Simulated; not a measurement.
input.yaml

```yaml
crystal:
  lattice:
    - [-2.1917793524, 2.1917793524, 2.1917793524]
    - [2.1917793524, -2.1917793524, 2.1917793524]
    - [2.1917793524, 2.1917793524, -2.1917793524]
  atoms:
    - { symbol: Ca, position: [0.0, 0.0, 0.0] }
hamiltonian:
  xc: pbesol
  pseudopotentials:
    kind: paw
    paw:
      Ca: "pseudopotentials/Ca.paw"
basis:
  ecutwfc: 420
  fft_grid_basis: typed
kpoints:
  mp_grid: { grid: [12, 12, 12], shift: [0, 0, 0] }
magnetization:
  spin_polarized: false
scf:
  occupations: { method: fermi_dirac, width: 0.1 }
  lower_state_search: "off"
output:
  stress: true
```

Output

```
Warning: the record states the generating functional pbe (its physics header spells it `PBE`), which answers neither for hamiltonian.xc's functional nor for the pbesol family's — results may be inconsistent (PPs are generated against a specific XC)
Engine: dft, x86_64-unknown-linux-gnu
Pseudopotentials: kind: paw
Pseudopotential: Ca, paw, valence charge 10, recommended cutoff 420 eV (normal) 
Functional definition: PBEsol
  exchange = pbesol_x
  correlation = pbesol_c
Crystal: 1 atoms, lattice volume = 42.116 Å³
Basis set: ecut = 420 eV, 791 PW (Γ)
Bands: 9, of which v1, the nominal top of the filled ones, is band 5 counted from 1 (4 counted from 0)
Symmetry: 48 space group operations
Space group: Im-3m (ITA 229), of the structure as read, at distance tolerance 3.5e-5 Å
k-points: 72 of 1728
Non-local potential: Ca, projectors of the file, l = 0: 3, l = 1: 2, l = 2: 2
PAW form: soft (Blöchl's): semilocal exchange-correlation on the pseudo side does not see the compensation charge
PAW frozen core: Ca, regenerated for the run's functional, and the local potential with it (the file was generated under x = pbe(κ = 0.804, μ = 0.2195149727645171), c = pbe(β = 0.06672455060314922))
PAW one-centre angular grid: Ca, 110 points (default); XC on 64 Gauss nodes
Initial density: superposition of atomic densities (neutral atoms: chi_scale 0, normalization atom), corrected by the library's trained network
Initial wavefunctions: pseudopotential atomic-orbital guess
Functional: x = pbesol(κ = 0.804, μ = 0.12345679012345678), c = pbesol(β = 0.046)
SCF iter   1: F=—  HF=-1793.738471 eV  |F-HF|=—  |Δ(HF+E_count)|=         —  Δρ=2.28e-3  dr2=1.92e-3  ethr=1.77e-3  ⟨swp⟩=5.9  Hψ=5286  notcnv=0
SCF iter   2: F=—  HF=-1793.737957 eV  |F-HF|=—  |Δ(HF+E_count)|=   5.14e-4  Δρ=1.04e-3  dr2=4.12e-4  ethr=1.92e-5  ⟨swp⟩=2.1  Hψ=1513  notcnv=0
SCF iter   3: F=—  HF=-1793.737840 eV  |F-HF|=—  |Δ(HF+E_count)|=   1.18e-4  Δρ=2.17e-4  dr2=1.87e-5  ethr=4.12e-6  ⟨swp⟩=2.7  Hψ=1128  notcnv=0
SCF iter   4: F=—  HF=-1793.737838 eV  |F-HF|=—  |Δ(HF+E_count)|=   1.70e-6  Δρ=4.01e-5  dr2=4.41e-7  ethr=1.87e-7  ⟨swp⟩=2.8  Hψ=1074  notcnv=0
iter 5 did not close the SCF: its close was put off for the readings that it lacked (scf_convergence_deferred on its scf_iter line)
SCF iter   5: F=-1793.737838 eV  HF=-1793.737838 eV  |F-HF|=2.13e-8  |Δ(HF+E_count)|=   3.84e-8  Δρ=9.61e-6  dr2=6.32e-8  ethr=4.41e-9  ⟨swp⟩=2.5  Hψ=1031  notcnv=0
SCF iter   6: F=-1793.737838 eV  HF=-1793.737838 eV  |F-HF|=2.30e-11  |Δ(HF+E_count)|=   9.41e-9  Δρ=1.48e-6  dr2=1.03e-9  ethr=6.32e-10  ⟨swp⟩=2.0  Hψ=2235  notcnv=0
SCF 1 converged in 6 iterations: F = -1793.737838 eV  dr2 = 1.03e-9
SCF converged after 6 iterations
Free energy (F): -1793.737838 eV
Harris-Foulkes:  -1793.737838 eV  (|F-HF|=2.30e-11)
Internal energy: -1793.689077 eV  (E = F + TS)
E sigma→0 (E₀):  -1793.713457 eV
Entropy (-TS):   -0.048761 eV (-48.761 meV/atom)
Fermi energy:    4.920916 eV
--- Per-component energies (eV) ---
  E_band       = -174.735831
  E_kinetic    = 275.222417
  E_local      = -848.459830  (includes V_loc(G=0)·N_el)
  E_nonlocal   = 64.673557
  E_hartree    = 283.340189
  E_xc         = -134.148552
  E_vxc        = -168.065136  (∫ρ·V_xc dr)
  E_paw        = -836.705869  (= ΣΔE_a)
  E_vpaw       = -64.787873  (= ΣTr[D̂ρ^β])
  E_aug_tail   = -0.000006  (compensation charges beyond the density's cutoff)
  E_ewald      = -597.729779
  E_core_change = 0.118794  (= ΣΔE_core)
  E_smearing   = -0.048761  (= −TS)
  E_closure    = -0.000000  (closes the sum)
  Σ components = -1793.737838   (vs F -1793.737838, Δ=0.00e0)
--- Stress (GPa, compression-positive) ---
       -0.646583       0.000000      -0.000000
        0.000000      -0.646583       0.000000
        0.000000      -0.000000      -0.646583
  P = ⅓ Tr σ = -0.6466 GPa (-6.466 kbar)
```

Launched by

```sh
dft run input.yaml --threads 2 --pin off --max-ram 5120MiB --backend cpu --events-out ev --progress --plain --runs-dir out
```

On 2 threads of Intel(R) Xeon(R) Platinum 8488C (Sapphire Rapids) (shared host) this took about 0.72 s of wall time and 1.1 s of CPU time.
